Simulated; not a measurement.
**VF2: single run**

input.yaml:

```yaml
crystal:
  lattice:
    - [5.04577824, 0.0, 0.0]
    - [0.0, 5.04577824, 0.0]
    - [0.0, 0.0, 3.31685078]
  atoms:
    - { symbol: V, position: [0.0, 0.0, 0.0], spin: 2.4 }
    - { symbol: V, position: [0.5, 0.5, 0.5], spin: 2.4 }
    - { symbol: F, position: [0.304, 0.304, 0.0] }
    - { symbol: F, position: [0.696, 0.696, 0.0] }
    - { symbol: F, position: [0.804, 0.196, 0.5] }
    - { symbol: F, position: [0.196, 0.804, 0.5] }
kpoints:
  mp_grid: { grid: [4, 4, 5], shift: [0, 0, 0] }
magnetization:
  spin_polarized: true
scf:
  occupations: { method: fermi_dirac, width: 0.0268 }
  convergence: { dr2_threshold: 1.0e-06 }
hamiltonian:
  pseudopotentials: { kind: paw }
  xc: r2scan
basis:
  ecutwfc: "600 eV"
output:
  forces: true
  stress: true
  eigenvalues: true
```

The command:

```bash
dft run input.yaml --threads 1 --pin off --max-ram 2560MiB --backend cpu --events-out ev --progress --plain --runs-dir out
```

Origin of the cell: a known structure type with other elements, at an estimated volume, so it need not be a known compound.

Output (shortened):

```
SCF iter   1: F=—  HF=-9083.033908 eV  Δρ=1.51e-1  dr2=3.56e1  dr2_τ=2.61e-1  dr2_m=2.27e0  M=6.000 μB ∫|m|=6.227 μB
SCF iter   2: F=—  HF=-9079.481404 eV  Δρ=4.86e-2  dr2=7.10e0  dr2_τ=8.62e-2  dr2_m=7.91e-2  M=6.000 μB ∫|m|=6.071 μB  defer=39  κ⁻¹=1.0e0(r=1)
SCF iter   3: F=—  HF=-9079.261247 eV  Δρ=2.37e-2  dr2=1.66e0  dr2_τ=1.43e-2  dr2_m=1.09e-2  M=6.000 μB ∫|m|=6.038 μB  defer=57  κ⁻¹=4.7e-2(r=2)
SCF iter   4: F=—  HF=-9079.376303 eV  Δρ=1.28e-2  dr2=4.14e-1  dr2_τ=5.99e-3  dr2_m=1.01e-3  M=6.000 μB ∫|m|=6.043 μB  defer=57  κ⁻¹=6.6e-3(r=3)
SCF iter   5: F=—  HF=-9079.398640 eV  Δρ=5.90e-3  dr2=7.82e-2  dr2_τ=1.95e-3  dr2_m=5.48e-4  M=6.000 μB ∫|m|=6.052 μB  defer=56  κ⁻¹=6.0e-4(r=4)
SCF iter   6: F=—  HF=-9079.433330 eV  Δρ=2.63e-3  dr2=1.74e-2  dr2_τ=4.63e-4  dr2_m=8.31e-5  M=6.000 μB ∫|m|=6.048 μB  defer=56
SCF iter   7: F=—  HF=-9079.434458 eV  Δρ=1.92e-3  dr2=1.16e-2  dr2_τ=2.59e-4  dr2_m=5.02e-6  M=6.000 μB ∫|m|=6.048 μB  defer=56  κ⁻¹=1.0e0(r=1)
SCF iter   8: F=—  HF=-9079.437914 eV  Δρ=8.33e-4  dr2=2.85e-3  dr2_τ=2.89e-5  dr2_m=1.56e-5  M=6.000 μB ∫|m|=6.047 μB  defer=56  κ⁻¹=3.3e-2(r=2)
SCF iter   9: F=—  HF=-9079.438719 eV  Δρ=3.79e-4  dr2=4.06e-4  dr2_τ=8.11e-6  dr2_m=1.29e-6  M=6.000 μB ∫|m|=6.047 μB  defer=56  κ⁻¹=2.2e-3(r=3)
SCF iter  10: F=—  HF=-9079.438860 eV  Δρ=2.67e-4  dr2=2.08e-4  dr2_τ=3.81e-6  dr2_m=2.37e-7  M=6.000 μB ∫|m|=6.047 μB  defer=56  κ⁻¹=1.4e-3(r=4)
SCF iter  11: F=—  HF=-9079.438866 eV  Δρ=6.82e-5  dr2=4.99e-6  dr2_τ=2.96e-7  dr2_m=2.66e-7  M=6.000 μB ∫|m|=6.047 μB  defer=56  κ⁻¹=1.5e-4(r=5)
SCF iter  12: F=—  HF=-9079.438888 eV  Δρ=4.68e-5  dr2=2.82e-6  dr2_τ=1.30e-7  dr2_m=2.06e-8  M=6.000 μB ∫|m|=6.047 μB  defer=56  κ⁻¹=5.3e-5(r=6)
SCF iter  13: F=—  HF=-9079.438900 eV  Δρ=1.47e-5  dr2=7.22e-7  dr2_τ=9.13e-9  dr2_m=7.82e-9  M=6.000 μB ∫|m|=6.047 μB  defer=56  κ⁻¹=1.4e-5(r=7)
SCF iter  14: F=-9079.438900 eV  HF=-9079.438900 eV  Δρ=8.64e-6  dr2=2.53e-7  dr2_τ=2.71e-9  dr2_m=1.66e-9  M=6.000 μB ∫|m|=6.047 μB
SCF 1 converged in 14 iterations: F = -9079.438900 eV  dr2 = 2.53e-7
this state was not tested for a lower state beside it, because the mixer in use, unlike msr1, does not test its closes by its own steps (another_mixer; see scf.mixing.algorithm and scf.lower_state_search)
SCF converged after 14 iterations
Magnetization: 6.0000 μB (30.0000 up, 24.0000 down)
Absolute magnetization: 6.0405 μB (∫|ρ↑−ρ↓|, with the PAW one-centre terms)
Spin contamination: 0.0072 ħ² per cell (⟨S²⟩ above its minimum at these occupations)
Per-site moments (μB) at R_I (Å): [(2.367371, 0.894830), (2.367371, 0.894830), (0.023814, 0.894830), (0.023814, 0.894830), (0.023814, 0.894830), (0.023814, 0.894830)]
Free energy (F): -9079.438900 eV
Harris-Foulkes:  -9079.438900 eV  (|F-HF|=2.65e-7)
Internal energy: -9079.438900 eV  (E = F + TS)
E sigma→0 (E₀):  -9079.438900 eV
Fermi energy:    7.687973 eV
--- Per-component energies (eV) ---
  E_band       = -723.785863
  E_kinetic    = 1494.596882
  E_local      = -5209.579509  (includes V_loc(G=0)·N_el)
  E_nonlocal   = 217.822990
  E_hartree    = 2120.938074
  E_xc         = -564.310317
  E_vxc        = -824.751073  (∫ρ·V_xc dr)
  E_paw        = -3066.604931  (= ΣΔE_a)
  E_vpaw       = -702.844570  (= ΣTr[D̂ρ^β])
  E_aug_tail   = 0.001862  (compensation charges beyond the density's cutoff)
  E_vtau       = 59.079039  (kinetic-family band-sum trace: ∫τ·v_τ [+ j·A + Jᵃ·Aᵃ] dr)
  E_ewald      = -4071.646824
  E_core_change = -0.657128  (= ΣΔE_core)
  E_smearing   = -0.000000  (= −TS)
  Σ components = -9079.438900   (vs F -9079.438900, Δ=0.00e0)
--- Forces (eV/Å), atoms counted from 1 ---
  atom   1  V      0.000000    -0.000000     0.000000
  atom   2  V      0.000000     0.000000     0.000000
  atom   3  F      0.129876     0.129876     0.000000
  atom   4  F     -0.129876    -0.129876     0.000000
  atom   5  F      0.129876    -0.129876     0.000000
  atom   6  F     -0.129876     0.129876     0.000000
  max |Σ_I F_I| component: 2.78e-17 eV/Å
--- Stress (GPa, compression-positive) ---
      -10.472893       0.000000       0.000000
        0.000000     -10.472893       0.000000
        0.000000       0.000000     -10.556961
  P = ⅓ Tr σ = -10.5009 GPa (-105.009 kbar)
```

Caveats: one start, so the magnetic state may not be the lowest; the SCF threshold is loose for forces; the SCF threshold is looser than advised for a stress.

The run took 17 s of wall time on 1 CPU thread(s) of a shared host, from the program's own first density.
